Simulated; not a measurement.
**CuCl: the band gap up the ladder of functionals**

One table from this session's results is given with a row withheld; the runs are named, their logs left out.

Program: an electronic-structure code. PAW datasets, plane waves. No spin polarisation and no zero-point or thermal motion; the cell was built from a prototype and may be hypothetical.

## The system as given

The cell was relaxed beforehand with r2SCAN.

It is cubic, Fm-3m (No. 225); a = 5.082 Å in the conventional setting, 16.40 Å³ an atom. Cu has 6 Cl at 2.54 Å; Cl has 6 Cu at 2.54 Å.

The structure in full:

Space group Fm-3m (No. 225). a = 5.082 Å, b = 5.082 Å, c = 5.082 Å, α = 90.00°, β = 90.00°, γ = 90.00°
```csv
atom,site,symmetry,x,y,z
Cu,4a,m-3m,0.0000,0.0000,0.0000
Cl,4b,m-3m,0.5000,0.0000,0.0000
```

Set-up of the first run:

Input file input.yaml:

```yaml
crystal:
  lattice:
    - [0.0, 2.540771952, 2.540771952]
    - [2.540771952, 0.0, 2.540771952]
    - [2.540771952, 2.540771952, 0.0]
  atoms:
    - { symbol: Cu, position: [0.0, 0.0, 0.0] }
    - { symbol: Cl, position: [0.5, 0.5, 0.5] }
kpoints:
  mp_grid: { grid: [8, 8, 8] }
  band_path:
    path:
      - [[0.0, 0.0, 0.0], [0.5, 2.168501969514e-34, 0.5], [0.625, 0.25, 0.625]]
      - [[0.375, 0.375, 0.75], [0.0, 0.0, 0.0], [0.5, 0.5, 0.5], [0.5, 0.25, 0.75], [0.5, 2.168501969514e-34, 0.5]]
    npoints: 10
hamiltonian:
  xc: pbe
scf:
  occupations: { method: fermi_dirac, width: 0.02 }
  n_extra_bands: 4
output:
  forces: true
  stress: true
  eigenvalues: true
  write_density: true
  write_potential: true
  elf: true
  volumetric_format: npy
```

Launch:

```
$ dft run input.yaml --threads 2 --pin off --max-ram 2211MiB --backend cpu --events-out ev --progress --plain --runs-dir out
```

Among the steps run: PBE bands along the symmetry lines; r2SCAN at the same geometry; HSE06 at the same geometry; PBE0; Single point with LDA; DDH-PBE0 at the same geometry; r2SCAN0 at the same geometry; r2SCANh at the same geometry.

One of the session's tables, all rows but one given; the rest of the session is left out.

| level | gap (eV) |
| --- | --- |
| PBE | ? |
| r2SCAN | 0.91 |
| HSE06 | 2.32 |
| PBE0 | 3.03 |
| LDA | 0.24 |
| DDH-PBE0 | 1.89 |
| r2SCAN0 | 3.47 |
| r2SCANh | 1.92 |

Q: Estimate the row for PBE from the others.

**Answer.** gap (eV): 0.37. In the column «gap (eV)» it lies between LDA (0.24) and r2SCAN (0.91).

Meshes: PBE 8×8×8, r2SCAN 8×8×8, HSE06 6×6×6, PBE0 6×6×6, LDA 8×8×8, DDH-PBE0 6×6×6, r2SCAN0 6×6×6, r2SCANh 6×6×6

In words: The gap runs from 0.24 eV (LDA) to 3.47 eV (r2SCAN0). Against HSE06, PBE is short by 1.95 eV, at 16 % of it, and r2SCAN 39 %. PBE0 lies 0.71 eV above HSE06, which differs from it by screening the long-range exchange.

Limits of these values: Warnings in the runs' records: stress exchange threshold loose, stress scf threshold loose.

Run times: 8 timed runs behind this (inputs of 2 atoms) took 4.6 s to 3.1 min of wall time each (median 2.3 min), on 2 threads (processor not recorded). For example: LDA single point, 4.6 s; PBE band structure, 5 s; r2SCAN single point, 6.2 s; r2SCAN0 single point, 2.8 min; HSE06 single point, 2.9 min; PBE0 single point, 3.1 min. The times give a sense of scale, and aren't a controlled comparison. The program was a development build.
